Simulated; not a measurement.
Forms of HfNb3O3: one energy to predict

These are results of DFT PBE, scalar-relativistic, plane waves, PAW, not measurements. All cells share a 420 eV cutoff and Γ-centred k meshes spaced about 0.3 Å⁻¹ or finer (0.25 for metals, 2π included). No spin polarisation.

Temperature and zero-point effects are left out. Rows are sorted by volume; energies count from the lowest form computed. Coordination counts O atoms around Hf and Nb (those within 1.25 times the shortest such distance or 1.15 times the sum of covalent radii; a slash parts the counts of unlike sites).

| row | form | source | atoms | coordination | V (Å³/atom) | gap on mesh (eV) | ΔE (meV/atom) |
| --- | --- | --- | --- | --- | --- | --- | --- |
| 1 | Pm-3m | invented | 7 | Hf 6, Nb 4 | 12.4 | 0 | 9 |
| 2 | P4/mmm | invented | 7 | Hf 4, Nb 4/6 | 12.5 | 0 | 90 |
| 3 | P4/mmm | invented | 7 | Hf 6, Nb 2/5 | 12.6 | 0 | 78 |
| 4 | P-6m2 | invented | 7 | Hf 3, Nb 4 | 13.5 | 0 | 19 |
| 5 | Cm | invented | 7 | Hf 3, Nb 3 | 14.8 | 0 | 0 |
| 6 | P-62m | invented | 7 | Hf 3, Nb 2 | 15.1 | 0 | ? |

The cell of row 6:

```cif
data_structure
_symmetry_space_group_name_H-M 'P 1'
_symmetry_Int_Tables_number 1
_cell_length_a 5.5359
_cell_length_b 5.5359
_cell_length_c 3.9915
_cell_angle_alpha 90.000
_cell_angle_beta 90.000
_cell_angle_gamma 120.000
_cell_volume 105.94
loop_
_atom_site_label
_atom_site_type_symbol
_atom_site_fract_x
_atom_site_fract_y
_atom_site_fract_z
_atom_site_occupancy
Hf1 Hf 0.00000 0.00000 0.00000 1
Nb1 Nb 0.55932 0.55932 0.50000 1
Nb2 Nb 0.44068 0.00000 0.50000 1
Nb3 Nb 0.00000 0.44068 0.50000 1
O1 O 0.00000 0.38705 0.00000 1
O2 O 0.61295 0.61295 0.00000 1
O3 O 0.38705 0.00000 0.00000 1
```

**Question.** How far above the lowest form does the open row lie?

**Answer.** 141 meV/atom, which puts it above row 2, the highest in the table. Counting O atoms around Hf and Nb, row 6 has Hf 3, Nb 2 and the lowest form (row 5) has Hf 3, Nb 3.

An observed structure of this formula, if there is one, may be missing.

Spin–orbit coupling, which can matter for Hf, is left out. In Cm, Pm-3m, P-6m2, P4/mmm at 12.6 Å³/atom, P4/mmm at 12.5 Å³/atom and others an odd number of electrons in the primitive cell allows no gap without spin; a larger cell or a magnetic state could open one. A magnetic state wasn't ruled out in cells without spin, among them Cm, P-6m2, P-62m. Cells relaxed within their symmetry can be saddle points. Some types were kept out of the candidates beforehand, so the set may lack a known form.

Wall times, where recorded: PBE cell relaxation (12 runs, 7 atoms), 12 s to 8.2 min each on one thread; PBE phonon run, 16 min on 3 threads. They ran on Intel Xeon at 2.7 GHz. Launch command of the longest: `dft run input.yaml --threads 3 --pin off --max-ram 7680MiB --backend cpu --events-out ev --progress --plain --runs-dir out`. The times give a sense of scale, and aren't a controlled comparison. The hosts were shared, so the times are rough. The program was a development build.
